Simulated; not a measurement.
This guess for BeS2 is about to be relaxed.

```
CELL_PARAMETERS angstrom
-2.56680 4.73686 2.48813
2.56680 -4.73686 2.48813
2.56680 4.73686 -2.48813
ATOMIC_POSITIONS crystal
Be 0.25000 0.25000 0.00000
Be 0.75000 0.75000 0.00000
S 0.11339 0.20952 0.32291
S 0.88661 0.79048 0.67709
S 0.38661 0.70952 0.09613
S 0.61339 0.29048 0.90387
```

Method: DFT PBE, scalar-relativistic, plane waves, PAW. Cutoff 420 eV, Gaussian smearing, Γ-centred meshes. Cell and atoms relax first on a coarse mesh, the cell is then made exact in the group found at 0.06 to 0.08 Å, and last on a converged mesh; the steps can't lower the symmetry of their start. No spin polarisation.

A guess keeps its type if space group and coordination stay and the shape of the cell changes little (axis ratios within about 15 %, angles within 6°); the volume may change.

Q: Will the relaxed cell still be of the starting type?

A: It doesn't keep its type. The symmetry stays Ibam (No. 72). The volume per atom shrinks by 15.9 %, from 20.2 to 17.0 Å³. The shortest distance goes from 1.96 Å (Be–S) to 2.15 Å (Be–S). Counting neighbours within 15 % of an atom's shortest distance, the start has Be 4, S 2 and the end Be 4, S 3. In detail, at the end Be is surrounded by 4 S at 2.15 Å; around S lie 2 Be at 2.15 Å and 1 S at 2.16 Å.

```
CELL_PARAMETERS angstrom
-1.93087 4.45308 2.96049
1.93087 -4.45308 2.96049
1.93087 4.45308 -2.96049
ATOMIC_POSITIONS crystal
Be 0.25000 0.25000 0.00000
Be 0.75000 0.75000 0.00000
S 0.09794 0.33475 0.43269
S 0.90206 0.66525 0.56731
S 0.40206 0.83475 0.23680
S 0.59794 0.16525 0.76320
```

The zero of energy is the elements' standard structures at the same level; no fitted shifts are applied.

Q: At what energy does it end?

A: −0.437 eV/atom.

The last run used an 8×8×8 mesh for its 6-atom cell and Gaussian smearing of 0.02 eV. Weakly bound directions are ill-defined at this level, which has no dispersion term. The reference form of S is held partly by dispersion forces, which this level lacks. A structure relaxed within its symmetry needn't be a true minimum. Another cell of the same search, in P-42_1m, lies 149 meV/atom lower, so this cell isn't the stable form at this level.

Run times: 3 of the runs behind this (PBE cell relaxation; inputs of 6 atoms) took 49 to 80 s of wall time each, on one thread of Intel Xeon at 2.7 GHz. Launch command: `dft run input.yaml --threads 1 --pin off --max-ram 2560MiB --backend cpu --events-out ev --progress --plain --runs-dir out`. The hosts were shared with other jobs. The program was a development build.
